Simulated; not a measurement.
All numbers below come from DFT PBE, scalar-relativistic, plane waves, PAW. Settings: cutoff 420 eV, Γ-centred meshes spaced at most about 0.3 Å⁻¹, and about 0.25 Å⁻¹ or finer for metals (2π included), Gaussian smearing. No spin polarisation.

All energies are static (0 K, no zero-point motion).

Problem. Which of these relaxed structures of BaYb₂NbRh₃ is the lowest in energy?
A.

```
Ba Yb Nb Rh
1.0
     4.88452    0.00000    0.00000
     0.00000    4.88452    0.00000
     0.00000    0.00000    8.59092
Ba Yb Nb Rh
1 2 1 3
Cartesian
  2.4423 2.4423 0.2052
  2.4423 0.0000 3.7591
  0.0000 2.4423 3.7591
  0.0000 0.0000 6.7527
  2.4423 0.0000 6.4931
  0.0000 2.4423 6.4931
  2.4423 2.4423 5.2867
```

B.

```
Ba Yb Nb Rh
1.0
     3.66669    0.00000    0.00000
     0.00000    3.66669    0.00000
     0.00000    0.00000   12.14552
Ba Yb Nb Rh
1 2 1 3
Cartesian
  0.0000 0.0000 6.0728
  1.8333 1.8333 9.1487
  1.8333 1.8333 2.9969
  1.8333 1.8333 0.0000
  0.0000 0.0000 1.3538
  0.0000 0.0000 10.7918
  1.8333 1.8333 6.0728
```

C.

```
Ba Yb Nb Rh
1.0
     5.59295    0.00000    0.00000
     0.00000    5.59295    0.00000
     0.00000    0.00000    5.42341
Ba Yb Nb Rh
1 2 1 3
Direct
  0.00000 0.00000 0.00000
  0.00000 0.50000 0.50000
  0.50000 0.00000 0.50000
  0.50000 0.50000 0.00000
  0.00000 0.50000 0.00000
  0.50000 0.00000 0.00000
  0.50000 0.50000 0.50000
```

Solution. C. The next of these, B, lies 60 meV/atom higher. Forms: C P4/mmm; B P4/mmm; A P4mm. Counting all near atoms (those within 1.25 times the shortest distance at each site; a plus sign parts nearer from farther groups; a slash parts the counts of unlike sites): C has Ba 4, Yb 4, Nb 6, Rh 6; B has Ba 4, Yb 6+4, Nb 10, Rh 4+2/9; A has Ba 5+4, Yb 3, Nb 4, Rh 2+3/8. All come from invented guesses. The lowest form computed isn't among them: it has space group P4mm (No. 99), 25.5 Å³/atom and lies 35 meV/atom below the best shown.

The 4f shell of Yb is treated without a Hubbard U. Cells relaxed within their symmetry can be saddle points. Some types were kept out of the candidates beforehand, so the set may lack a known form.
